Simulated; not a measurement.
**A plane-wave run on AlGeI**

The input, for the program (plane waves, PAW):

```yaml
crystal:
  lattice:
    - [4.70431834, -0.01045045, 0.0130346]
    - [-0.01045045, 4.68968691, -0.02561986]
    - [0.02324929, -0.04569564, 8.3015796]
  atoms:
    - { symbol: I, position: [0.238969, 0.293545, 0.610734] }
    - { symbol: I, position: [0.738876, 0.765065, 0.385185] }
    - { symbol: Ge, position: [0.238955, 0.270694, 0.21918] }
    - { symbol: Ge, position: [0.766885, 0.771737, 0.783146] }
    - { symbol: Al, position: [0.739594, 0.241644, 0.01071] }
    - { symbol: Al, position: [0.252262, 0.75839, 0.988096] }
kpoints:
  mp_grid: { grid: [4, 4, 2], shift: [0.0, 0.0, 0.5] }
magnetization:
  spin_polarized: false
scf:
  occupations: { method: fermi_dirac, width: 0.0761 }
  lower_state_search: "off"
  max_iter: 200
hamiltonian:
  pseudopotentials: { kind: paw }
  xc: r2scan
basis:
  ecutwfc: 500
  fft_grid_basis: typed
output:
  forces: true
  stress: true
  eigenvalues: true
  populations: true
  elf: true
  write_potential: true
  volumetric_format: npy
  dos:
    e_range: [-12, 8]
    de: 0.05
    projected: { site_lists: { Al: [Al], Ge: [Ge], I: [I] } }
checkpoint:
  read: saved_state
```

The saved state is an earlier solution for the same cell, perhaps on another mesh. 

Output (shortened):

```
Pseudopotentials: kind: paw
Pseudopotential: I, paw, valence charge 17, recommended cutoff 500 eV (meta_gga), I.paw
Pseudopotential: Ge, paw, valence charge 14, recommended cutoff 500 eV (meta_gga), Ge.paw
Pseudopotential: Al, paw, valence charge 3, recommended cutoff 500 eV (meta_gga), Al.paw
Functional definition: r2SCAN
  exchange = r2scan_x(k0 = k0, k1 = k1, a1 = a1)
  correlation = r2scan_c
Crystal: 6 atoms, lattice volume = 183.140 Å³
Basis set: ecut = 500 eV, 4675 PW (Γ), exchange–correlation on 144×144×256 points (64 copies of the dense FFT grid, shifted against one another)
Bands: 41, of which v1, the nominal top of the filled ones, is band 34 counted from 1 (33 counted from 0)
Symmetry: 1 space group operations
Space group: P1 (ITA 1), of the structure as read, at distance tolerance 5.7e-5 Å
k-points: 16 of 32 (time reversal used)
Initial density: read from a saved state, or passed on in memory by an earlier SCF of this step, an earlier step, the calling program or the single point that the run made first
Functional: x = r2scan, c = r2scan; τ floored in thin density (d = 2e-4 eV/Å³)
SCF iter   1: F=-24739.9454 eV  Δρ=5.51e-4  dr2=4.22e-4  dr2_τ=2.15e-5
SCF iter   2: F=-24739.9455 eV  Δρ=3.11e-4  dr2=1.59e-4  dr2_τ=6.25e-6
SCF iter   3: F=-24739.9456 eV  Δρ=7.49e-5  dr2=1.75e-5  dr2_τ=1.18e-7
SCF iter   4: F=-24739.9456 eV  Δρ=3.90e-5  dr2=2.74e-6  dr2_τ=8.53e-8
SCF iter   5: F=-24739.9456 eV  Δρ=1.07e-5  dr2=3.22e-7  dr2_τ=4.21e-9
SCF iter   6: F=-24739.9456 eV  Δρ=3.45e-6  dr2=2.82e-8  dr2_τ=4.89e-10
Free energy (F): -24739.9456 eV
Harris-Foulkes:  -24739.9456 eV  (|F-HF|=1.63e-8)
Internal energy: -24739.8446 eV  (E = F + TS)
E sigma→0 (E₀):  -24739.8951 eV
Entropy (-TS):   -0.1010 eV (-16.835 meV/atom)
Fermi energy:    5.6389 eV
--- Forces (eV/Å), atoms counted from 1 ---
  atom   1  I     -0.0339    -0.1212     0.2361
  atom   2  I     -0.0187     0.1129    -0.2797
  atom   3  Ge    -0.0481     0.0107    -0.9645
  atom   4  Ge     0.0762    -0.0567     0.9598
  atom   5  Al    -0.0457     0.0877     0.1096
  atom   6  Al     0.0701    -0.0335    -0.0614
--- Stress (GPa, compression-positive) ---
       -5.6506      -0.0956      -0.0107
       -0.0956      -4.2849      -0.0730
       -0.0107      -0.0730      -7.1979
  P = ⅓ Tr σ = -5.7111 GPa (-57.111 kbar)
```

Total energies depend on the potentials used, so only differences within one code and one set of settings carry meaning.

Origin: a known structure type with other elements, at an estimated volume, so it need not be a known compound. Caveats: the k mesh is coarse if the cell is a metal.

Time and hardware: the run behind this (6 atoms in its input) took 36 s of wall time on one thread (processor not recorded). The program was a development build.
